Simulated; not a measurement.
**Two states of BaCrF₆**

```yaml
crystal:
  lattice:
    - [3.56663, 2.07150, 2.51464]
    - [-3.63969, 2.25982, 2.45970]
    - [0.12656, -4.31545, 2.47306]
  atoms:
    - { symbol: Ba, position: [0.53547, 0.50797, 0.53020] }
    - { symbol: F, position: [0.24402, 0.87592, 0.26560] }
    - { symbol: F, position: [0.24600, 0.26025, 0.89806] }
    - { symbol: F, position: [0.90567, 0.25596, 0.25104] }
    - { symbol: F, position: [0.73177, 0.04442, 0.76009] }
    - { symbol: F, position: [0.07882, 0.72358, 0.73910] }
    - { symbol: F, position: [0.73457, 0.71767, 0.08589] }
    - { symbol: Cr, position: [0.98668, 0.99905, 0.99052] }
```

The numbers come from plane-wave PAW DFT: r2SCAN, 500 eV, 4×4×4 (shifted by 0.5, 0.5, 0 steps) k points, fermi-dirac occupations (width 0.1 eV). Nothing was relaxed.

State A: no moments (no spin polarisation). State B: Cr8 up (collinear spin).

Q: Compare the two self-consistent states.

A: State B is lower by 205.4 meV an atom at zero smearing; in free energy at this smearing B lies -183.9 meV an atom from A.

| state | free energy (meV/atom) | largest moment in a small sphere (μB) | net moment (μB/cell) | gap on mesh (eV) | pressure (GPa) | largest force (eV/Å) |
| --- | --- | --- | --- | --- | --- | --- |
| A | 183.9 | 0.00 | 0.00 | metal | 1.0 | 5.84 |
| B | 0.0 | 1.49 | 2.00 | 0.76 | 1.5 | 5.77 |

Origin: a strained cell with displaced atoms, so it need not be a known compound. Caveats: an odd or shifted mesh can miss the band edges, so this level's true gap may be smaller; atoms or cell far from equilibrium; the Fermi level lies in a narrow band between gaps, which spin or distortion may split; the k mesh is coarse if the cell is a metal.

Time and hardware: of two timed runs behind this (inputs of 8 atoms), the shorter took 78 s of wall time and the longer 4.6 min, on one thread (processor not recorded). The program was a development build.
